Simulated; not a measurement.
# What a change of settings does to a run on GaSb

The cell is built from the wurtzite type as a first guess.

First run: DFT, PBE, PAW with the program's default frozen-core files, scalar-relativistic.

Command: `dft run input.yaml --threads 1 --pin off --max-ram 3072MiB --backend cpu --events-out ev --progress --plain --runs-dir out` The run took 85 s on 1 thread of Arm Neoverse V1, on a shared host, peak memory 0.42 GiB.

```yaml
crystal:
  lattice:
    - [4.4492014536, 0.0, 0.0]
    - [-2.2246007268, 3.8531214854, 0.0]
    - [0.0, 0.0, 7.2521983694]
  atoms:
    - { symbol: Ga, position: [0.3333333333, 0.6666666667, 0.0] }
    - { symbol: Ga, position: [0.6666666667, 0.3333333333, 0.5] }
    - { symbol: Sb, position: [0.3333333333, 0.6666666667, 0.376] }
    - { symbol: Sb, position: [0.6666666667, 0.3333333333, 0.876] }
kpoints:
  mp_grid: { grid: [10, 10, 5] }
scf:
  occupations: { method: fermi_dirac, width: 0.05 }
hamiltonian:
  xc: pbe
  pseudopotentials: { kind: paw }
output:
  forces: true
  stress: true
relax:
  f_tol: 0.005
  max_steps: 80
  cell: {}
```

Result: converged; relaxed volume 29.974 Å³/atom; 33 SCF iterations in all.

Spin–orbit coupling is left out, though it moves levels of the heavy atoms by tenths of an eV or more.

The input is then changed:

```diff
@@ -10,5 +10,5 @@
     - { symbol: Sb, position: [0.6666666667, 0.3333333333, 0.876] }
 kpoints:
-  mp_grid: { grid: [10, 10, 5] }
+  mp_grid: { grid: [8, 8, 4] }
 scf:
   occupations: { method: fermi_dirac, width: 0.05 }
@@ -19,7 +19,13 @@
   forces: true
   stress: true
+  write_density: true
+  write_potential: true
+  elf: true
+  volumetric_format: npy
 relax:
   f_tol: 0.005
   max_steps: 80
   cell: {}
+basis:
+  xc_grid: 4
```

Question: Predict the outcome of the changed run.

Answer: It converged; energy at zero smearing +1.0 meV/atom from the first run; relaxed volume 29.986 Å³/atom; 34 SCF iterations in all.
